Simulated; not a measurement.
## Al2Ga3Sb5: rattling a relaxed structure

The structure comes from a generated guess, relaxed at this level; another structure or a mixture of phases may lie lower.

Method: DFT PBE, scalar-relativistic, plane waves, PAW. Settings: cutoff 420 eV, Γ-centred mesh 12×12×12 on the computed 10-atom cell, Gaussian smearing of 0.01 eV; no spin polarisation.

The cell below (10 atoms, space group R3m (No. 160)) is relaxed within its symmetry.

```cif
data_structure
_symmetry_space_group_name_H-M 'P 1'
_symmetry_Int_Tables_number 1
_cell_length_a 18.1253
_cell_length_b 18.1253
_cell_length_c 18.1253
_cell_angle_alpha 13.938
_cell_angle_beta 13.938
_cell_angle_gamma 13.938
_cell_volume 300.67
loop_
_atom_site_label
_atom_site_type_symbol
_atom_site_fract_x
_atom_site_fract_y
_atom_site_fract_z
_atom_site_occupancy
Al1 Al 0.00009 0.00009 0.00009 1
Al2 Al 0.20006 0.20006 0.20006 1
Ga1 Ga 0.40008 0.40008 0.40008 1
Ga2 Ga 0.79991 0.79991 0.79991 1
Ga3 Ga 0.59997 0.59997 0.59997 1
Sb1 Sb 0.35001 0.35001 0.35001 1
Sb2 Sb 0.75000 0.75000 0.75000 1
Sb3 Sb 0.14994 0.14994 0.14994 1
Sb4 Sb 0.54996 0.54996 0.54996 1
Sb5 Sb 0.94998 0.94998 0.94998 1
```

For the test it was strained at random (σ = 1.5 % a component), the atoms were moved at random (σ = 0.15 Å), and all was relaxed again on a coarse 6×6×6 mesh (in the run’s order of axes) with 0.20 eV smearing, with no symmetry imposed.

Spin–orbit coupling, which can matter for Sb, is left out.

**Question.** Is the structure stable against such a distortion?

**Answer.** It returns, within 1 meV/atom of the unmoved cell on that mesh and with the same symmetry when read at 0.1 Å (Cm at 0.01 Å, so small strains and shifts remain). So it is stable against the distortions that fit this cell and that this random move excites. Modes that don't fit the cell aren't tested.

Wall time of the runs with 10 atoms in the input, where recorded: PBE single point, 13 s; PBE cell relaxation (2 runs), 5.8 to 6.1 min each. They ran on 4 threads of Intel Xeon Platinum 8488C (Sapphire Rapids). Launch command: `dft run input.yaml --threads 4 --pin off --max-ram 8192MiB --backend cpu --events-out ev --progress --plain --runs-dir out`. The times give a sense of scale, and aren't a controlled comparison. The hosts were shared with other jobs. The program was a development build.
